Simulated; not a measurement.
Crystal: TiI2.

```xyz
3
Lattice="0.0000 3.6670 3.6670 3.6670 0.0000 3.6670 3.6670 3.6670 0.0000" Properties=species:S:1:pos:R:3 pbc="T T T"
Ti    0.0000    0.0000    0.0000
I     1.8335    1.8335    1.8335
I     5.5006    5.5006    5.5006
```

The cell comes from a database or a generator and needn't be the stable form of this composition.

```yaml
Program: an electronic-structure code
Task: relaxation of cell and atoms
Functional: PBE
Dispersion: D3(BJ)
Potentials_or_basis: built-in PAW
Cutoff: "420 eV (not typed: the program's choice for these potentials)"
k_mesh: 6 × 6 × 6
Occupations: fermi-dirac, width 0.05 eV
Spin: no spin polarisation
```

At the start: volume 32.87 Å³/atom.

Where does the relaxation end?

It ends after 5 steps and the volume is 28.48 Å³/atom (-13.4 %); space group Fm-3m (No. 225, to 0.05 Å).

The path:
```csv
step,energy change (eV),largest force (eV/Å),volume (Å³)
1,0.0000,0.0000,98.62
2,-0.2198,0.0000,86.16
3,-0.2207,0.0000,85.21
4,-0.2207,0.0000,85.45
5,-0.2192,0.0000,85.45
```

Final structure:
```cif
data_structure
_symmetry_space_group_name_H-M 'P 1'
_symmetry_Int_Tables_number 1
_cell_length_a 4.9439
_cell_length_b 4.9439
_cell_length_c 4.9439
_cell_angle_alpha 60.000
_cell_angle_beta 60.000
_cell_angle_gamma 60.000
_cell_volume 85.45
loop_
_atom_site_label
_atom_site_type_symbol
_atom_site_fract_x
_atom_site_fract_y
_atom_site_fract_z
_atom_site_occupancy
Ti1 Ti 0.00000 0.00000 0.00000 1
I1 I 0.25000 0.25000 0.25000 1
I2 I 0.75000 0.75000 0.75000 1
```

Caveat: the plane-wave basis is chosen anew once the cell has moved, so the energies of steps on either side of that aren't comparable; pairwise dispersion overbinds metals, which lowers pressure and volume.

Cost: the PBE+D3(BJ) cell relaxation behind this (3 atoms in its input) took 7.6 s (wall time) on 2 threads of Arm Neoverse V2, with a peak memory of 0.41 GiB. Launch command: `dft run input.yaml --threads 2 --pin off --max-ram 5632MiB --backend cpu --events-out ev --progress --plain --runs-dir out`. The host was shared, so the time is rough. The program was a development build.
